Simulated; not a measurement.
Te2Pd:

```
Pd Te
1.0
     0.00000    3.33749    3.33749
     3.33749    0.00000    3.33749
     3.33749    3.33749    0.00000
Pd Te
1 2
Direct
  0.00000 0.00000 0.00000
  0.25000 0.25000 0.25000
  0.75000 0.75000 0.75000
```

Measurements of this composition are mostly on another form, of space group No. 164.

Base run:

| Quantity | Value |
| --- | --- |
| Program | unnamed code |
| Functional | PBEsol |
| Potentials or basis | built-in PAW |
| Cutoff | 420 eV (not typed: the program's choice for these potentials) |
| k mesh | 5 × 5 × 5 |
| Occupations | gaussian, width 0.05 eV |
| Spin | no spin polarisation |
| Hubbard terms | Pd d U = 2 eV |

Its results: band gap on the k mesh none (metal or under the smearing width); pressure -0.6 GPa.

Problem. The run is repeated on the same cell with these changes: spin from no spin polarisation to collinear spin, random start; hubbard terms from Pd d U = 2 eV to Pd d U = 7 eV. What comes out?

Solution. Band gap on the k mesh none (metal or under the smearing width); pressure -0.1 GPa; net moment 0.00 μB per cell.

Several settings changed at once, so the effect can't be laid on one alone.

Caveats: the PAW data sets come from PBE, with cores solved anew for the run's functional, which leaves a small shift of forces and pressure; the U is typed as a test and isn't derived for this compound; U without spin polarisation on a metal has little footing (some runs); the magnetic or orbital state may not be the lowest (some runs); the starting moments weren't kept (some runs).

Of two timed runs behind this (PBEsol+U single point; inputs of 3 atoms), the shorter needed 1.9 s of wall time and the longer 3.3 s, on 2 threads of Arm Neoverse V1. Launch command: `dft run input.yaml --threads 2 --pin off --max-ram 5632MiB --backend cpu --events-out ev --progress --plain --runs-dir out`. The hosts were shared, so the times are rough. The program was a development build.
